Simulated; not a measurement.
Method: DFT PBE, scalar-relativistic, plane waves, PAW. Settings: cutoff 420 eV, Γ-centred meshes spaced at most about 0.3 Å⁻¹, and about 0.25 Å⁻¹ or finer for metals (2π included), Gaussian smearing. No spin polarisation.

These are static total energies at zero pressure.

Two forms of Y3F2 were relaxed alike.

1.

```
CELL_PARAMETERS angstrom
3.70429 0.00000 0.00000
-1.85214 3.20801 0.00000
0.00000 0.00000 9.44661
ATOMIC_POSITIONS crystal
Y 0.66667 0.33333 0.69336
Y 0.33333 0.66667 0.30664
Y 0.00000 0.00000 0.00000
F 0.66667 0.33333 0.42616
F 0.33333 0.66667 0.57384
```

2.

```
CELL_PARAMETERS angstrom
1.84315 1.06414 9.52523
-1.84315 1.06414 9.52523
0.00000 -2.12829 9.52523
ATOMIC_POSITIONS crystal
Y 0.76853 0.76853 0.76853
Y 0.23147 0.23147 0.23147
Y 0.00000 0.00000 0.00000
F 0.85820 0.85820 0.85820
F 0.14180 0.14180 0.14180
```

Question: Which form is favoured at zero pressure, and by what margin per atom?

Answer: Cell 1 is lower, by 38 meV/atom. Cell 1 has space group P-3m1 (No. 164), 22.5 Å³/atom and no gap on its mesh; cell 2 has space group R-3m (No. 166), 22.4 Å³/atom and no gap. Counting F atoms around Y (those within 1.25 times the shortest such distance or 1.15 times the sum of covalent radii, 1.27 where that leaves under three; the shortest distance is added where it exceeds 1.18 times the sum of covalent radii; a slash parts the counts of unlike sites), cell 1 has Y 4/6 from 4.6 Å and cell 2 has Y 2 from 4.1 Å/4. Both come from invented guesses. The lowest form computed isn't among them: it has space group I4/mmm (No. 139), 22.7 Å³/atom and lies 65 meV/atom below the best shown.

In P-3m1, R-3m an odd number of electrons in the primitive cell allows no gap without spin; a larger cell or a magnetic state could open one. A magnetic state wasn't ruled out in cells without spin, among them P-3m1, R-3m. Cells relaxed within their symmetry can be saddle points. Some candidate types were left out of the draw beforehand, so a known form may be missing.
